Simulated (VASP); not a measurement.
# BP: RPA pressure from two volumes

BP, F-43m (no. 216), 2 atoms in the cell. PBE, RPA total energies; PAW potentials P_GW, B_GW (PBE set).

k mesh of the exchange step: 10 × 10 × 10; Volumes (share of the given one): 0.97, 1.03; Procedure: DFT and exact exchange, then all-in-one ACFDT.

## Input

INCAR.step1:
```
ISMEAR = 0
SIGMA = 0.05
EDIFF = 1E-8
PREC = Accurate
LASPH = True
LREAL = False
LCHARG = False
ENCUT = 500
GGA = PE
LWAVE = True
ALGO = Normal
KPAR = 8
```

INCAR.step2:
```
ISMEAR = 0
SIGMA = 0.05
EDIFF = 1E-8
PREC = Accurate
LASPH = True
LREAL = False
LCHARG = False
ENCUT = 500
GGA = PE
ALGO = Eigenval
NELM = 1
LWAVE = False
PRECFOCK = Normal
LHFCALC = True
AEXX = 1.0
ALDAC = 0.0
AGGAC = 0.0
HFRCUT = -1
KPAR = 8
```

INCAR.step3:
```
ISMEAR = 0
SIGMA = 0.05
EDIFF = 1E-8
PREC = Accurate
LASPH = True
LREAL = False
LCHARG = False
ENCUT = 500
GGA = PE
ALGO = ACFDT
NOMEGA = 16
LWAVE = False
PRECFOCK = Normal
LOPTICS = True
```

KPOINTS.step1:
```
Automatic mesh
0
Gamma
  10 10 10
  0 0 0
```

KPOINTS.step3:
```
Automatic mesh
0
Gamma
  6 6 6
  0 0 0
```

POSCAR.step1:
```
BP
1.0
    0.0000000000      2.2460792410      2.2460792410
    2.2460792410      0.0000000000      2.2460792410
    2.2460792410      2.2460792410      0.0000000000
P B
1 1
Direct
    0.7500000000      0.7500000000      0.7500000000
    0.0000000000      0.0000000000      0.0000000000
```

POSCAR.step4:
```
BP
1.0
    0.0000000000      2.2914668077      2.2914668077
    2.2914668077      0.0000000000      2.2914668077
    2.2914668077      2.2914668077      0.0000000000
P B
1 1
Direct
    0.7500000000      0.7500000000      0.7500000000
    0.0000000000      0.0000000000      0.0000000000
```

Commands (each step's output is kept before the next begins):
```
cat potpaw_PBE.64/P_GW/POTCAR potpaw_PBE.64/B_GW/POTCAR > POTCAR
cp INCAR.step1 INCAR
cp KPOINTS.step1 KPOINTS
cp POSCAR.step1 POSCAR
mpirun -np 8 vasp_std > vasp.out
cp INCAR.step2 INCAR
mpirun -np 8 vasp_std > vasp.out
rm WAVECAR CHG
cp INCAR.step3 INCAR
cp KPOINTS.step3 KPOINTS
mpirun -np 8 vasp_std > vasp.out
rm WAVECAR CHG WAVEDER
cp INCAR.step1 INCAR
cp KPOINTS.step1 KPOINTS
cp POSCAR.step4 POSCAR
mpirun -np 8 vasp_std > vasp.out
cp INCAR.step2 INCAR
mpirun -np 8 vasp_std > vasp.out
rm WAVECAR CHG
cp INCAR.step3 INCAR
cp KPOINTS.step3 KPOINTS
mpirun -np 8 vasp_std > vasp.out
```

## Result

- RPA pressure (GPa): 0.0
- Volumes (Å³/atom): 11.331, 12.032
- Energy, smaller less larger volume (meV/atom): 0.1
- Pressure with exact exchange and no correlation (GPa): 3.9
- Pressure from correlation alone (GPa): -3.9
- Pressure in PBE (GPa): 1.3

The pressure is the energy difference between the two volumes (0.97 and 1.03 of the given one) over their difference.

VASP 6.6.1 took 1033 s on 8 cores (AMD EPYC 7R13 (Zen 3)), a shared host.
